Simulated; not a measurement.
**ScSi2 in the AlB2-type structure**

The computed numbers are results of PBE, scalar-relativistic (no spin polarisation) in a plane-wave PAW code at 420 eV, Γ-centred 10×10×10 mesh, 0.05 eV Gaussian smearing; PAW files: the program's generated set soft_2.

```
Sc Si
1.0
     4.03346    0.00000    0.00000
    -2.01673    3.49308    0.00000
     0.00000    0.00000    3.63092
Sc Si
1 2
Direct
  0.00000 0.00000 0.00000
  0.33333 0.66667 0.50000
  0.66667 0.33333 0.50000
```

The Crystallography Open Database holds a cell of this formula and space group, from which this one stands far in volume, proportions or bonds. The database's entry of this formula in the relaxed cell's space group, P6/mmm, has axes of 3.662 × 3.662 × 3.879 Å and 15.02 Å³/atom (1994), the relaxed one 4.033 × 4.033 × 3.631 Å and 17.05.

Cell and atoms are those of this level's equilibrium.

The cell has space group P6/mmm (read at 0.01 Å). In it the stress is 0.00, 0.00, 0.00, 0.00, 0.00, 0.00 GPa and the largest force component 0.000 eV/Å. Each change below starts from this cell, without further relaxation. Stress is in GPa, positive in compression, in the order xx, yy, zz, yz, xz, xy; energies are counted from the cell above and are free energies with the smearing's entropy, which match forces and stress in a metal.

Question: What happens when atom 3 (Si) is moved by 0.02 Å along x?

Answer: The energy changes by 2.1 meV per cell, and the force on it along the shift is -0.210 eV/Å (−F/u = 10.49 eV/Å²). Stress: 0.04, 0.03, -0.01, 0.00, 0.00, 0.64.
| atom | Fx (eV/Å) | Fy | Fz |
| --- | --- | --- | --- |
| Sc1 | 0.028 | -0.001 | 0.000 |
| Si2 | 0.182 | 0.005 | 0.000 |
| Si3 | -0.210 | -0.003 | 0.000 |
In a harmonic crystal the energy would rise by −½F·u = ½ × 10.49 × 0.02² eV = 2.1 meV, which matches.

Question: What happens when atom 2 (Si) is moved by 0.20 Å along x?

Answer: The energy changes by 216.5 meV per cell, and the force on it along the shift is -2.250 eV/Å (−F/u = 11.25 eV/Å²). Stress: 4.40, 1.63, -0.01, 0.00, 0.00, -5.92.
```tsv
atom	Fx (eV/Å)	Fy	Fz
Sc1	0.301	0.115	0.000
Si2	-2.250	0.502	0.000
Si3	1.948	-0.617	0.000
```
In a harmonic crystal the energy would rise by −½F·u = ½ × 11.25 × 0.20² eV = 225.0 meV, close to the run's value; the rest is anharmonic or numerical.

Question: What stress follows from an engineering strain of 3 % in yz, atoms carried along?

Answer: -0.11, 0.20, 0.11, -0.90, 0.00, 0.00 GPa; the energy changes by 4.5 meV per cell.
The change of the stress over the strain gives a clamped-atom stiffness of about 30 GPa for this component.
In a harmonic crystal the energy would rise by V(½Cε² − σ₀ε), with σ₀ the stress of the unstrained cell, = 4.3 meV, close to the run's value; the rest is anharmonic or numerical.

Question: What stress follows from an engineering strain of 2 % in xy, atoms carried along?

Answer: 0.13, -0.20, -0.01, 0.00, 0.00, -0.18 GPa; the energy changes by 1.0 meV per cell.
```
atom  Fx (eV/Å)      Fy     Fz
 Sc1      0.000   0.000  0.000
 Si2     -0.185  -0.011  0.000
 Si3      0.185   0.011  0.000
```
The change of the stress over the strain gives a clamped-atom stiffness of about 9.1 GPa for this component.

Question: All atoms and the cell are disturbed at random:
```xyz
3
Lattice="4.0584 -0.0243 0.0295 -2.0503 3.5184 0.0282 0.0266 0.0447 3.5926" Properties=species:S:1:pos:R:3 pbc="T T T"
Sc    0.0292    0.0263    0.0298
Si   -0.0046    2.3917    1.7957
Si    2.0101    1.1207    1.8249
```
Give the energy change, the stress and the forces.

Answer: 62.4 meV per cell; stress -2.45, 2.66, 0.96, -0.59, -0.44, -0.15 GPa.
```
atom  Fx (eV/Å)      Fy      Fz
 Sc1     -0.139  -0.082  -0.280
 Si2     -0.034  -0.945   0.183
 Si3      0.173   1.027   0.097
```

Question: All atoms and the cell are disturbed at random:
```
CELL_PARAMETERS angstrom
4.03350 0.00851 0.03240
-2.00938 3.48497 -0.07292
0.02917 -0.05896 3.62481
ATOMIC_POSITIONS crystal
Sc 0.03397 0.04760 0.05826
Si 0.35005 0.65489 0.43471
Si 0.61597 0.29751 0.50703
```
Give the energy change, the stress and the forces.

Answer: 791.9 meV per cell; stress 5.29, 13.20, 4.43, 5.74, 1.55, -3.12 GPa.
```
atom  Fx (eV/Å)      Fy      Fz
 Sc1     -0.498  -1.491  -2.463
 Si2     -1.542   0.857   1.357
 Si3      2.040   0.633   1.106
```

The cell is a metal with an odd number of electrons, and spin polarisation wasn't tried.

Cost: 7 timed runs behind this (PBE single point; inputs of 3 atoms) took 5.1 to 17 s of wall time each (median 14 s), on 2 threads of Arm Neoverse V1. Launch command: `dft run input.yaml --threads 2 --pin off --max-ram 2662MiB --backend cpu --events-out ev --progress --plain --runs-dir out`. The hosts were shared, and the program was a development build.
